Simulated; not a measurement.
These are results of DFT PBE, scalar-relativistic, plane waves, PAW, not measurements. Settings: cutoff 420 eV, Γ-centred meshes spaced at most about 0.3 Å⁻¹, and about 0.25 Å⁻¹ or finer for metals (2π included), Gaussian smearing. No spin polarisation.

Each guess is relaxed in cell and atoms at zero pressure, on a coarse mesh first where it starts far from rest and then on a converged one. The steps can't lower the symmetry of the start, but it can rise. Energies are static (0 K, no zero-point motion).

Two unrelaxed guesses for SrB:

Guess 1.

```
CELL_PARAMETERS angstrom
4.03208 0.00000 0.00000
-2.01604 3.49188 0.00000
0.00000 0.00000 6.52272
ATOMIC_POSITIONS crystal
Sr 0.33333 0.66667 0.38500
Sr 0.66667 0.33333 0.88500
B 0.33333 0.66667 0.00000
B 0.66667 0.33333 0.50000
```

Guess 2.

```
CELL_PARAMETERS angstrom
-2.49284 2.49284 4.98568
2.49284 -2.49284 4.98568
2.49284 2.49284 -4.98568
ATOMIC_POSITIONS crystal
Sr 0.25000 0.75000 0.50000
Sr 0.50000 0.50000 0.00000
B 0.75000 0.25000 0.50000
B 0.00000 0.00000 0.00000
```

Task: Which guess leads to the lower structure, and by how much?

Result: Guess 2 ends lower, by 171 meV/atom. Guess 1: P6_3mc at 23.0 Å³/atom → P6_3/mmc at 31.4 Å³/atom; Guess 2: I4_1/amd at 31.0 Å³/atom → I4_1/amd at 21.5 Å³/atom. Counting B atoms around Sr (those within 1.25 times the shortest such distance or 1.15 times the sum of covalent radii, 1.27 where that leaves under three), the end of guess 1 has Sr 5 and the end of guess 2 has Sr 8. End of guess 1. Conventional cell: a = 4.949 Å, c = 5.927 Å. Sr is surrounded by 5 B at 2.86–2.96 Å; around B lie 5 Sr at 2.86–2.96 Å. End of guess 2. Conventional cell: a = 4.196 Å, c = 9.777 Å. Sr has 4 B at 2.97 Å, 4 B at 3.22 Å and 4 Sr at 3.22 Å; B is surrounded by 4 Sr at 2.97 Å, 4 B at 3.22 Å and 4 Sr at 3.22 Å.

Ends held by symmetry can be saddle points. Neither end is the lowest form computed: that has space group Cmcm (No. 63) and lies 1.27 eV/atom below the better end. Even the lowest of the cells shown lies +1.25 eV/atom against the elements. Some types were kept out of the candidates beforehand, so the set may lack a known form.
